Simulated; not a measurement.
**ThSiO4 — O-17 NMR of the central transition**

Cell: a structure deposited in the COD whose atoms were relaxed with PBE, the cell held.

```cif
data_ThSiO4
_symmetry_space_group_name_H-M 'I4_1/amd:1'
_symmetry_Int_Tables_number 141
_cell_length_a 7.1480
_cell_length_b 7.1480
_cell_length_c 6.3090
_cell_angle_alpha 90.000
_cell_angle_beta 90.000
_cell_angle_gamma 90.000
loop_
_atom_site_label
_atom_site_type_symbol
_atom_site_symmetry_multiplicity
_atom_site_Wyckoff_symbol
_atom_site_fract_x
_atom_site_fract_y
_atom_site_fract_z
Th Th 4 a 0.0000 0.0000 0.0000
Si Si 4 b 0.0000 0.0000 0.5000
O O 16 h 0.0000 0.1773 0.3338
```

One atom of each set is listed; the run and its k-mesh use a cell of 12 atoms with edges of 5.96, 5.96, 5.96 Å.

Method: Kohn–Sham DFT, r2SCAN, plane waves and PAW, scalar-relativistic, 500 eV cutoff, Γ-centred 5×5×5 k-points, Fermi–Dirac smearing 0.02 eV.

O-17 has I = 5/2 and Q = -25.58 mb (Pyykkö 2018); at 16.4 T its Larmor frequency is ν₀ = 94.7 MHz. Only the quadrupole interaction is simulated: positions count from each site's isotropic chemical shift, and J coupling is left out, as are shift anisotropy and dipolar coupling, which fast spinning averages.

**Question.** Simulate the second-order pattern (fast magic-angle spinning, Gaussian broadening 0.07 kHz) of site O (1 Si at 1.64 Å; also 2 Th at 2.37–2.46 Å).

**Answer.** The calculation gives C_Q = -3.11 MHz and η = 0.14, so ν_Q = 0.466 MHz and the centre of gravity lies at -6.50 ppm (-0.616 kHz).

(offset (kHz), height): (-1.605, 0), (-1.566, 1), (-1.527, 4), (-1.487, 6), (-1.448, 7), (-1.409, 7), (-1.369, 7), (-1.330, 7), (-1.291, 8), (-1.251, 8), (-1.212, 8), (-1.173, 8), (-1.133, 8), (-1.094, 9), (-1.055, 15), (-1.015, 34), (-0.976, 58), (-0.937, 79), (-0.897, 86), (-0.858, 72), (-0.819, 61), (-0.779, 55), (-0.740, 53), (-0.701, 51), (-0.661, 50), (-0.622, 50), (-0.583, 50), (-0.543, 51), (-0.504, 53), (-0.465, 56), (-0.425, 60), (-0.386, 66), (-0.347, 78), (-0.307, 97), (-0.268, 100), (-0.229, 82), (-0.189, 59), (-0.150, 25), (-0.111, 4), (-0.071, 0)

At O V_zz points along its bond to Si (within 5°).

The largest force is 0.4 eV/Å, so the atoms aren't at the calculated equilibrium and relaxing them would move these values. The database positions were far from equilibrium, so the relaxed structure may not be the compound's real one.

Time and hardware: a run of the calculation behind this (12 atoms in its input) took 14 s of wall time on one thread of Intel Xeon 6975P-C (Granite Rapids). Command: `dft run input.yaml --threads 1 --pin off --max-ram 3072MiB --backend cpu --events-out ev --progress --plain --runs-dir out`. The host was shared, so the time is rough. The program was a development build.
